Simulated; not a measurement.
**Si started on an Al site next to an Al vacancy in wurtzite AlN, 95 atoms, charge +1**

Level of theory: DFT, PBEsol, PAW, plane waves.

Command:

```sh
dft run in.yaml --threads 8 --pin off --max-ram 118750MiB --runs-dir r --events-out ev --progress --plain --backend cuda --devices 0, --max-vram 170GiB
```

The input less its lattice and atoms (starting moments on atoms near the defect: 3 μB in all):

```yaml
crystal:
  symmetry: { detect: false }
kpoints:
  mp_grid: { grid: [1, 1, 1], shift: [0.25, 0.25, 0.25] }
hamiltonian:
  xc: pbesol
total_charge: 1
magnetization:
  spin_polarized: true
scf:
  occupations: { method: fermi_dirac, width: 0.01 }
relax:
  f_tol: 0.03
  max_steps: 80
  escape_saddle: false
  adjacent_minimum: "off"
output:
  forces: true
  eigenvalues: true
  populations: true
  charged_corrections: { epsilon: 8.5 }
```

Start:

```xyz
95
Lattice="9.3414 0.0000 0.0000 0.0000 10.7866 0.0000 0.0000 0.0000 9.9671" Properties=species:S:1:pos:R:3 pbc="T T T"
Al    1.5564    0.8809    2.4654
Al    1.5552    0.8714    7.4530
Al    9.3414    3.6062    2.5133
Al    0.0024    3.6107    7.4607
Al    4.6235    0.8934    2.5097
Al    4.6478    0.8581    7.4753
Al    3.1152    3.5958    7.4640
Al    1.5551    6.2586    2.4641
Al    1.5396    6.2928    7.4638
Al    9.3346    8.9972    2.4646
Al    9.2944    8.9726    7.4375
Al    7.8205    0.8691    2.4719
Al    7.7645    0.9047    7.4374
Al    6.2223    3.6113    2.4927
Al    6.2255    3.5566    7.4492
Al    4.6865    6.2741    2.4757
Al    4.6472    6.2583    7.4454
Al    3.1174    9.0030    2.4636
Al    3.1100    8.9754    7.4478
Al    7.7974    6.3229    2.5164
Al    7.7958    6.3127    7.4851
Al    6.2239    8.9626    2.4939
Al    6.2503    8.9857    7.4244
Al    0.0203    1.7661    5.0144
Al    0.0177    1.7581    0.0027
Al    3.1219    1.7787    4.9593
Al    3.1551    1.7787    9.9521
Al    1.5587    4.4901    4.9780
Al    1.5630    4.5107    9.9373
Al    0.0085    7.1828    4.9505
Al    9.3318    7.1939    9.9148
Al    6.2454    1.7808    4.9802
Al    6.2073    1.7595    9.9500
Al    4.6833    4.4935    0.0079
Al    3.1189    7.1906    5.0123
Al    3.1065    7.1679    9.9351
Al    1.5768    9.8791    4.9844
Al    1.5474    9.8906    9.9514
Al    7.8042    4.4742    4.9877
Al    7.7426    4.5046    0.0035
Al    6.2354    7.2132    4.9691
Al    6.2479    7.1733    0.0229
Al    4.6445    9.8833    4.9416
Al    4.6334    9.8786    9.9294
Al    7.7773    9.8513    4.9492
Al    7.8124    9.8435    9.9599
N     9.3366    1.8049    1.8938
N     0.0082    1.8085    6.8948
N     3.0990    1.8054    1.9069
N     3.1074    1.7924    6.8876
N     1.5598    4.4918    1.9101
N     1.5910    4.4978    6.8801
N     9.3368    7.1864    1.9193
N     9.3369    7.2197    6.8978
N     6.2475    1.8024    1.8718
N     6.2102    1.8030    6.9000
N     4.6589    4.4992    1.9309
N     4.6535    4.5119    6.8540
N     3.0958    7.2233    1.8852
N     3.1082    7.2008    6.8741
N     1.5617    9.9154    1.8545
N     1.5202    9.8546    6.8573
N     7.7763    4.4876    1.8759
N     7.8020    4.5090    6.8403
N     6.2687    7.1993    1.8528
N     6.2427    7.2063    6.8693
N     4.6747    9.9113    1.8864
N     4.7054    9.9023    6.8795
N     7.7937    9.9230    1.9205
N     7.7463    9.8873    6.8598
N     1.5198    0.9135    4.3465
N     1.5502    0.8708    9.3827
N     0.0297    3.6209    4.3689
N     9.3178    3.5948    9.3742
N     4.6551    0.8830    4.3700
N     4.7107    0.9020    9.3418
N     3.1072    3.6095    4.3932
N     3.1137    3.6125    9.3290
N     1.5087    6.3167    4.3783
N     1.5452    6.2670    9.3711
N     9.3295    9.0111    4.3623
N     0.0079    9.0022    9.3624
N     7.7918    0.8670    4.3728
N     7.7977    0.8840    9.3154
N     6.2229    3.5754    4.3639
N     6.2176    3.6348    9.3788
N     4.6573    6.3177    4.4285
N     4.6682    6.2936    9.3372
N     3.1335    8.9900    4.3384
N     3.1415    8.9683    9.3752
N     7.8063    6.2716    4.3932
N     7.7874    6.2815    9.3665
N     6.2544    8.9958    4.3470
N     6.2263    8.9731    9.3589
Si    4.6624    4.4942    4.9713
```

Steps:

```json
{"step": "start", "energy less the first (eV)": "0.000", "largest force component (eV/Å)": "2.580"}
{"step": "1", "energy less the first (eV)": "-1.931", "largest force component (eV/Å)": "1.675"}
{"step": "2", "energy less the first (eV)": "-2.629", "largest force component (eV/Å)": "0.509"}
{"step": "3", "energy less the first (eV)": "-2.651", "largest force component (eV/Å)": "0.158"}
{"step": "4", "energy less the first (eV)": "-2.659", "largest force component (eV/Å)": "0.071"}
{"step": "5", "energy less the first (eV)": "-2.661", "largest force component (eV/Å)": "0.007"}
```

End:

```
Al N Si
1.0
     9.34145    0.00000    0.00000
     0.00000   10.78657    0.00000
     0.00000    0.00000    9.96706
Al N Si
46 48 1
Direct
  0.16341 0.08262 0.25014
  0.16641 0.08263 0.74760
  0.99817 0.33013 0.25008
  0.99991 0.33282 0.74807
  0.50346 0.08226 0.25016
  0.50045 0.08243 0.74825
  0.33242 0.33268 0.74338
  0.16738 0.58636 0.25002
  0.16622 0.58393 0.74823
  0.99921 0.83345 0.24897
  0.99997 0.83344 0.74877
  0.83320 0.08244 0.24833
  0.83345 0.08278 0.74940
  0.66507 0.33111 0.25004
  0.66896 0.33243 0.74798
  0.49790 0.58362 0.24989
  0.50044 0.58531 0.74799
  0.33358 0.83429 0.24824
  0.33332 0.83351 0.74926
  0.83317 0.58249 0.24822
  0.83388 0.58336 0.74988
  0.66687 0.83280 0.24889
  0.66698 0.83325 0.74932
  0.99993 0.16603 0.49982
  0.00001 0.16616 0.99778
  0.33534 0.16633 0.49700
  0.33346 0.16739 0.99436
  0.16704 0.41797 0.49679
  0.16754 0.41613 0.99480
  0.99976 0.66752 0.49889
  0.00021 0.66644 0.99849
  0.66549 0.16568 0.50042
  0.66645 0.16653 0.99829
  0.49839 0.41570 0.99646
  0.33204 0.66607 0.50014
  0.33336 0.66650 0.99836
  0.16745 0.91642 0.49865
  0.16663 0.91687 0.99838
  0.83441 0.41818 0.49967
  0.83291 0.41590 0.99888
  0.66888 0.66583 0.49989
  0.66598 0.66572 0.99896
  0.50022 0.91562 0.49932
  0.50009 0.91671 0.99838
  0.83278 0.91673 0.49894
  0.83318 0.91604 0.99857
  0.99918 0.16559 0.18920
  0.99967 0.16628 0.68970
  0.33362 0.14762 0.18217
  0.33385 0.16565 0.68882
  0.14752 0.42610 0.18255
  0.16593 0.41722 0.68879
  0.99912 0.66707 0.18961
  0.99960 0.66679 0.68948
  0.66732 0.16667 0.19034
  0.66686 0.16671 0.68956
  0.51520 0.42431 0.18325
  0.50263 0.41781 0.68020
  0.33398 0.66725 0.19042
  0.33363 0.66654 0.68945
  0.16600 0.91601 0.18979
  0.16695 0.91612 0.68909
  0.83161 0.41503 0.19096
  0.83361 0.41684 0.68916
  0.66539 0.66597 0.19089
  0.66732 0.66638 0.68958
  0.50086 0.91613 0.18952
  0.50026 0.91599 0.68967
  0.83277 0.91611 0.18990
  0.83309 0.91665 0.68955
  0.16746 0.08447 0.44014
  0.16626 0.08319 0.93800
  0.99990 0.33264 0.44020
  0.99940 0.33276 0.93853
  0.50102 0.08260 0.43994
  0.50080 0.08309 0.93840
  0.34377 0.33856 0.45965
  0.33389 0.33355 0.93524
  0.16668 0.58404 0.43984
  0.16698 0.58371 0.93856
  0.99989 0.83411 0.43970
  0.99997 0.83317 0.93966
  0.83217 0.08459 0.43953
  0.83286 0.08296 0.94007
  0.65756 0.33804 0.44401
  0.66589 0.33311 0.93750
  0.50040 0.57372 0.44395
  0.49949 0.58249 0.93747
  0.33451 0.83172 0.43937
  0.33338 0.83318 0.94007
  0.83369 0.58298 0.43914
  0.83310 0.58263 0.94074
  0.66602 0.83146 0.43978
  0.66650 0.83239 0.94010
  0.50097 0.41706 0.50020
```

The run converged.

Time: 5.6 s of wall time on one NVIDIA GB200 with 8 processor threads, on a host shared with other runs; peak host memory 2 GiB.

(1) How much energy did the relaxation gain, and which atom moved most?

The moment started at 3 μB and ended at 3.0 μB; no other spin state is shown. The one k point has no symmetry partners, which can distort the end along one axis.

Answers

(1) 2.66 eV in 5 steps, from a start with small random displacements; atom 49 (N) moved 0.23 Å, the median atom 0.04 Å (drift of the whole cell removed).
